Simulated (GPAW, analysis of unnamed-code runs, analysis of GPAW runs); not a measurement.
# Charge-transition level of substitutional Se in Si (PBE) (GPAW), part 4 of 6

How near does this set-up come to the measured charge-transition level? Subject: substitutional Se in Si. Set-up: PBE, plane waves 500 eV, 64-site cell, PBE lattice, k: the zone centre alone then 2x2x2 shifted, symmetric start, dielectric constants 11.7 and 11.7 (handbook). The model is a cell of 64 host atoms with 1 Si taken out and 1 Se put in. The level is the Fermi energy at which two charge states have equal formation energy, after a correction for the images of the charge. Another start tests whether the structure found is the lowest.

GPAW 26.7.0; PBE, plane waves 500 eV, 64-site cell, PBE lattice, k: the zone centre alone then 2x2x2 shifted, symmetric start, dielectric constants 11.7 and 11.7 (handbook).

So far: Starting point; Relaxation, charge +2; Single point, charge +2; Relaxation, charge +1.

## 5. Single point, charge +1

This step: GPAW plane-wave PAW DFT, PBE; single point of a defect supercell.

The input, run.py:

```python
import numpy as np
from ase.io import read, write
from ase.parallel import parprint, world
from gpaw import GPAW, PW

atoms = read('POSCAR')
magmoms = np.zeros(len(atoms))
magmoms[[7, 3, 41, 26]] = 1 / 4
atoms.set_initial_magnetic_moments(magmoms)
calc = GPAW(mode=PW(500),
            xc='PBE',
            kpts={'size': (2, 2, 2), 'gamma': False},
            charge=1,
            occupations={'name': 'fermi-dirac', 'width': 0.01, 'fixmagmom': True},
            nbands=137,
            convergence={'density': 1e-05, 'bands': 134},
            maxiter=150,
            symmetry={},
            txt='gpaw.txt')
atoms.calc = calc
energy = atoms.get_potential_energy()
forces = atoms.get_forces()
parprint(f'Energy: {energy:.6f} eV, largest force {np.linalg.norm(forces, axis=1).max():.4f} eV/A')
calc.write('gs.gpw')
write('final.xyz', atoms)
parprint('Moments:', atoms.get_magnetic_moments().round(3))
for s in range(calc.get_number_of_spins()):
    parprint('Levels (eV), spin', s, calc.get_eigenvalues(kpt=0, spin=s)[-16:].round(3))
field = calc.get_electrostatic_potential()
if world.rank == 0:
    np.save('potential.npy', field)
field = calc.get_pseudo_density()
if world.rank == 0:
    np.save('density.npy', field)
field = calc.get_pseudo_density(spin=0) - calc.get_pseudo_density(spin=1)
if world.rank == 0:
    np.save('spin.npy', field)
```

The input, POSCAR:

```
Si Se Si
 1.0000000000000000
    10.9496899409217718    0.0000000000000009    0.0000000000000000
    -0.0000000000000036   10.9496899409217754    0.0000000000000000
     0.0000000000000000    0.0000000000000009   10.9496899409217718
 Si  Se  Si 
   7   1  56
Direct
 -0.0000847430388446 -0.0000847430388446  0.2493831172145616
 -0.0000847156408085  0.2493831126482222 -0.0000846005690570
[... 1 atom line left out ...]
  0.2399091165296375  0.2399091165296373  0.2399091147031016
[... 3 atom lines left out ...]
  0.3749999472272122  0.3749999472272120  0.3749999472272121
[... 5 atom lines left out ...]
  0.1233831914227034  0.3730788864379574  0.6266166418427737
  0.3730788864379577  0.1233831914227032  0.6266166418427737
[... 7 atom lines left out ...]
  0.3730788334684214  0.6266167103378636  0.1233832873158296
[... 3 atom lines left out ...]
  0.2399089557944925  0.5100909678845034  0.5100908719913774
[... 3 atom lines left out ...]
  0.3769210637258069  0.6266167578277928  0.6266166199243448
[... 6 atom lines left out ...]
  0.6266167103378640  0.3730788334684209  0.1233832873158296
[... 3 atom lines left out ...]
  0.5100909678845036  0.2399089557944923  0.5100908719913774
[... 3 atom lines left out ...]
  0.6266167578277932  0.3769210637258064  0.6266166199243448
[... 2 atom lines left out ...]
  0.5100908792975205  0.5100908792975200  0.2399090233763147
[... 3 atom lines left out ...]
  0.6266167021184533  0.6266167021184527  0.3769210454604494
[... 10 atom lines left out ...]
  0.8750000668232120  0.8750000668232114  0.8750000905681763
```

The run is started by

```bash
$ OMP_NUM_THREADS=1 mpirun -n 4 gpaw python run.py > stdout
```

Output:

```text
__  _  _
 | _ |_)|_||  |
 |__||  | ||/\| - 26.7.0

Input parameters:
  mode=PW(ecut=500.0),
  charge=1,
  convergence={'density': 1e-05, 'bands': 134},
  kpts=MonkhorstPack(size=(2, 2, 2), gamma=False),
  maxiter=150,
  nbands=137,
  occupations=Occupations(name='fermi-dirac', width=0.01, fixmagmom=True),
  symmetry=Symmetry(),
  xc=XC(name='PBE')

Diagonalizing LCAO Hamiltonian
Converting LCAO to pw mode

                       Si           Si
              Si            Si
                   Si           Si
                Si Si        Si  Si
          Si            Si
           Si  Si    Si Si   Si   Si
            SSi          SSi
       Si        Si Si Si     Si    Si
              Si  Si        Si Si
         Si        Si Si        Si
              SiSi Se      SiSi  Si
          SSi           SSi
            Si Si    Si  Si  Si   Si
             Si           Si
       Si        Si Si        Si
                  Si           Si
         Si           Si
              Si           Si

Atoms  # Å, Bohr magnetons
|    | symbol |         x |         y |         z |    initial magnetic moments |
|----|--------|-----------|-----------|-----------|-----------------------------|
|  0 |     Si | -0.000928 | -0.000928 |  2.730668 | ( 0.0000,  0.0000,  0.0000) |
|  1 |     Si | -0.000928 |  2.730668 | -0.000926 | ( 0.0000,  0.0000,  0.0000) |
|  2 |     Si |  2.730668 | -0.000928 | -0.000926 | ( 0.0000,  0.0000,  0.0000) |
|  3 |     Si |  2.626930 |  2.626930 |  2.626930 | ( 0.0000,  0.0000,  0.2500) |
|  4 |     Si |  1.351008 |  1.351008 |  4.127169 | ( 0.0000,  0.0000,  0.0000) |
|  5 |     Si |  1.351009 |  4.127170 |  1.351008 | ( 0.0000,  0.0000,  0.0000) |
|  6 |     Si |  4.127170 |  1.351009 |  1.351008 | ( 0.0000,  0.0000,  0.0000) |
|  7 |     Se |  4.106133 |  4.106133 |  4.106133 | ( 0.0000,  0.0000,  0.2500) |
|  8 |     Si |  0.000875 |  0.000875 |  8.211393 | ( 0.0000,  0.0000,  0.0000) |
|  9 |     Si | -0.008134 |  2.735919 |  5.476347 | ( 0.0000,  0.0000,  0.0000) |
| 10 |     Si |  2.735919 | -0.008134 |  5.476347 | ( 0.0000,  0.0000,  0.0000) |
[...]
| 59 |     Si |  8.211394 |  8.211394 |  8.211394 | ( 0.0000,  0.0000,  0.0000) |
| 60 |     Si |  6.844214 |  6.844214 |  9.584888 | ( 0.0000,  0.0000,  0.0000) |
| 61 |     Si |  6.844215 |  9.584886 |  6.844214 | ( 0.0000,  0.0000,  0.0000) |
| 62 |     Si |  9.584886 |  6.844215 |  6.844214 | ( 0.0000,  0.0000,  0.0000) |
| 63 |     Si |  9.580979 |  9.580979 |  9.580980 | ( 0.0000,  0.0000,  0.0000) |

Unit cell  # Å
| periodic |         x |         y |         z |   lengths |    angles |
|----------|-----------|-----------|-----------|-----------|-----------|
|      yes | 10.949690 |  0.000000 |  0.000000 | 10.949690 | 90.000000 |
|      yes | -0.000000 | 10.949690 |  0.000000 | 10.949690 | 90.000000 |
|      yes |  0.000000 |  0.000000 | 10.949690 | 10.949690 | 90.000000 |

Number of symmetries: 2
Symmetry operations  # r_c * U_cc + t_c -> r_c
|   | kind |            matrix            |
|---|------|------------------------------|
| 0 |  E   |  1, 0, 0,  0, 1, 0,  0, 0, 1 |
| 1 |  σ   |  0, 1, 0,  1, 0, 0,  0, 0, 1 |

BZ-sampling:
  Number of BZ points: 8
  Number of IBZ points: 3

  Monkhorst-Pack size: [2, 2, 2]
  Monkhorst-Pack shift: [0, 0, 0]

K-points  # in reciprocal-cell coordinates
|   |                                coordinates |     weight |
|---|--------------------------------------------|------------|
| 0 | (  0.25000000,  -0.25000000,   0.25000000) | 0.50000000 |
| 1 | (  0.25000000,   0.25000000,  -0.25000000) | 0.25000000 |
| 2 | (  0.25000000,   0.25000000,   0.25000000) | 0.25000000 |

Plane wave coefficients: 33359
Cutoff: 500.0 eV

Spin-components: 2 (collinear spins)
Bands:           137
Projectors:      320
Spin-degeneracy: 1
Datatype:        complex128

Density:
  Valence electrons: 258.0
  Components: 2
  Grid points: [60 60 60]
  Charge: 1.0  # |e|

Potential:
  Grid points: [60 60 60]

species:
  Si:
    name:    Silicon
    Z:       14.0
    valence: 4
    core:    10
    charge:  0.0  # [|e|]
    compensation charges:
      type: gauss
      rc: 0.33  # [Å]
      lmax: 2
    cutoffs:
      filter: 1.86  # [Å]
      core: 2.06  # [Å]
    projectors
    | kind |    occ | energy [eV] | rcut [Å] |
    |------|--------|-------------|----------|
    |   3s |  2.000 |     -10.812 |    1.058 |
    |   3p |  2.000 |      -4.081 |    1.058 |
    |    s |        |      16.399 |    1.058 |
    |    p |        |      23.130 |    1.058 |
    |    d |        |       0.000 |    1.058 |

    Using partial waves for Si as LCAO basis

  Se:
    name:    Selenium
    Z:       34.0
    valence: 6
    core:    28
    charge:  0.0  # [|e|]
    compensation charges:
      type: gauss
      rc: 0.27  # [Å]
      lmax: 2
    cutoffs:
      filter: 1.77  # [Å]
      core: 2.67  # [Å]
    projectors
    | kind |    occ | energy [eV] | rcut [Å] |
    |------|--------|-------------|----------|
    |   4s |  2.000 |     -17.277 |    0.847 |
    |   4p |  4.000 |      -6.512 |    1.005 |
    |    s |        |       9.935 |    0.847 |
    |    p |        |      20.699 |    1.005 |
    |    d |        |       0.000 |    0.847 |

    Using partial waves for Se as LCAO basis

Reference energy: -562943.219895  # eV

eigensolver:
  PPCG
  Converge bands: 134
  niter=2

density mixing:
  MSR1-Mixer
  Pratt-step length: 0.05
  Maximum mixing coefficient: 0.75
  Old densities: 10
  SVD Regularization: 0.005
  Good broyden scale: 1.0
  Trust region scale: 1.0
  Backstep threshold: 4.0
  History deletion threshold: 6.0
  Fourier metric: weight=20.0, sigma=0.015

occupation numbers:
  Fixed magnetic moment: 1.000
  Fermi-Dirac:
    width: 0.0100  # eV

poisson solver:
  ecut: 4000.0  # eV
  uniform background charge: 1.0  # electrons

xc functional:
  name: PBE with 2 nearest neighbor stencil

convergence criteria:
- Maximum integral of absolute [dens]ity change: 1e-05 electrons / valence electron
- Maximum [total energy] change in last 3 cyles: 0.0005 eV / valence electron
- Maximum integral of absolute [eigenst]ate change: 4e-08 eV^2 / valence electron
maximum number of iterations: 150

SCF iterations
|iter     | |      energy | eigst |  dens |  magmom |
|---------|-|-------------|-------|-------|---------|
|iter:   1| | -351.487362 | +0.04 |       |  +0.9945|
|iter:   2| | -351.081367 | -1.91 | -0.81 |  +0.9948|
|iter:   3| | -352.652052 | -1.12 | -0.83 |  +0.9988|
|iter:   4| | -360.745960 | -0.23 | -1.28 |  +0.9991|
|iter:   5| | -347.884476 | -0.61 | -1.10 |  +0.9996|
|iter:   6| | -348.008898 | -2.12 | -1.93 |  +0.9998|
|iter:   7| | -348.024003 | -3.06 | -2.14 |  +0.9999|
|iter:   8| | -348.028453c| -3.69 | -2.46 |  +1.0000|
|iter:   9| | -348.029872c| -4.09 | -2.84 |  +1.0000|
|iter:  10| | -348.029768c| -4.51 | -3.21 |  +1.0000|
|iter:  11| | -348.029764c| -4.84 | -3.46 |  +1.0000|
|iter:  12| | -348.029786c| -5.21 | -3.76 |  +1.0000|
|iter:  13| | -348.029793c| -5.48 | -4.04 |  +1.0000|
|iter:  14| | -348.029795c| -5.76 | -4.44 |  +1.0000|
|iter:  15| | -348.029795c| -5.95 | -4.57 |  +1.0000|
|iter:  16| | -348.029795c| -6.22 | -4.85 |  +1.0000|
|iter:  17| | -348.029795c| -6.41 | -5.13c|  +1.0000|
|iter:  18| | -348.029795c| -6.65 | -5.36c|  +1.0000|
|iter:  19| | -348.029795c| -6.82 | -5.82c|  +1.0000|
|iter:  20| | -348.029795c| -7.06 | -6.03c|  +1.0000|
|iter:  21| | -348.029795c| -7.21 | -6.21c|  +1.0000|
|iter:  22| | -348.029795c| -7.46c| -6.52c|  +1.0000|

Converged in 22 steps
Energy contributions relative to reference atoms: (reference = -562943.219895)

Energy contributions:
  Kinetic:         401.381312
  Coulomb:        -370.157532
  Zero:             -0.748747
  External:          0.000000
  Xc:             -378.504828
  Entropy:          -0.000000
  Spinorbit:         0.000000
  ----------------------------
  Free energy:    -348.029795
  Extrapolated:   -348.029795

dipole moment: (99.726862, 99.726862, 99.727134)  # |e|*Ang

Total magnetic moment: (0.000000, 0.000000, 1.000000)

Local magnetic moments
|        x |        y |        z |
|----------|----------|----------|
| 0.000000 | 0.000000 | 0.003507 |  # Si   0
| 0.000000 | 0.000000 | 0.003507 |  # Si   1
| 0.000000 | 0.000000 | 0.003507 |  # Si   2
| 0.000000 | 0.000000 | 0.042103 |  # Si   3
| 0.000000 | 0.000000 | 0.000660 |  # Si   4
| 0.000000 | 0.000000 | 0.000660 |  # Si   5
| 0.000000 | 0.000000 | 0.000660 |  # Si   6
| 0.000000 | 0.000000 | 0.022930 |  # Se   7
| 0.000000 | 0.000000 | 0.000098 |  # Si   8
| 0.000000 | 0.000000 | 0.001656 |  # Si   9
[...]
Fermi levels: 5.826, 5.145
Eigenvalues  # (at kpt = [0.250, -0.250, 0.250])
| band index |      eig [eV] | occ [0-1] |      eig [eV] | occ [0-1] |
|------------|---------------|-----------|---------------|-----------|
|          0 |        -9.231 |     1.000 |        -9.188 |     1.000 |
|        ... |               |           |               |           |
|        121 |         4.004 |     1.000 |         4.013 |     1.000 |
|        122 |         4.004 |     1.000 |         4.013 |     1.000 |
|        123 |         4.309 |     1.000 |         4.317 |     1.000 |
|        124 |         4.309 |     1.000 |         4.317 |     1.000 |
|        125 |         4.360 |     1.000 |         4.366 |     1.000 |
|        126 |         4.786 |     1.000 |         4.794 |     1.000 |
|        127 |         4.786 |     1.000 |         4.794 |     1.000 |
|        128 |         5.529 |     1.000 |         5.661 |     0.000 |
|        129 |         6.066 |     0.000 |         6.088 |     0.000 |
|        130 |         6.066 |     0.000 |         6.088 |     0.000 |
|        131 |         6.203 |     0.000 |         6.255 |     0.000 |
|        132 |         6.403 |     0.000 |         6.447 |     0.000 |
|        133 |         6.403 |     0.000 |         6.447 |     0.000 |
|        134 |         6.526 |     0.000 |         6.555 |     0.000 |
|        135 |         6.754 |     0.000 |         6.800 |     0.000 |
|        136 |         6.820 |     0.000 |         6.871 |     0.000 |

Gap: 0.405 eV
Transition (v -> c):
  (s=1, k=0, n=128, [0.25, -0.25, 0.25]) -> (s=0, k=0, n=129, [0.25, -0.25, 0.25])
No difference between direct/indirect transitions

Forces  # eV/Ang
|        x |        y |        z |
|----------|----------|----------|
[...]
|  0.01381 |  0.01381 |  0.01382 |  # Si  59
|  0.01866 |  0.01866 | -0.03850 |  # Si  60
|  0.01866 | -0.03850 |  0.01867 |  # Si  61
| -0.03850 |  0.01866 |  0.01867 |  # Si  62
|  0.00000 |  0.00000 | -0.00000 |  # Si  63

# Writing to gs.gpw (mode='')
```

Read from the output:

```yaml
total_moment: 1.000 μB
```

(Part 4 of 6 ends here.)

[Logs are printed without paths, hosts, clocks, repeated set-up lines and the standing remarks that a program may print on its own settings, such as how far it seeks lower states.]

[Hosts, paths, dates, database ids (printed as entryN), source tags and the programs' standing remarks are cut or masked in the printed files.]

[For some hosts the program warned that the k-mesh of the response run may be too coarse for force constants and the static dielectric constant; such warnings are not shown here.]
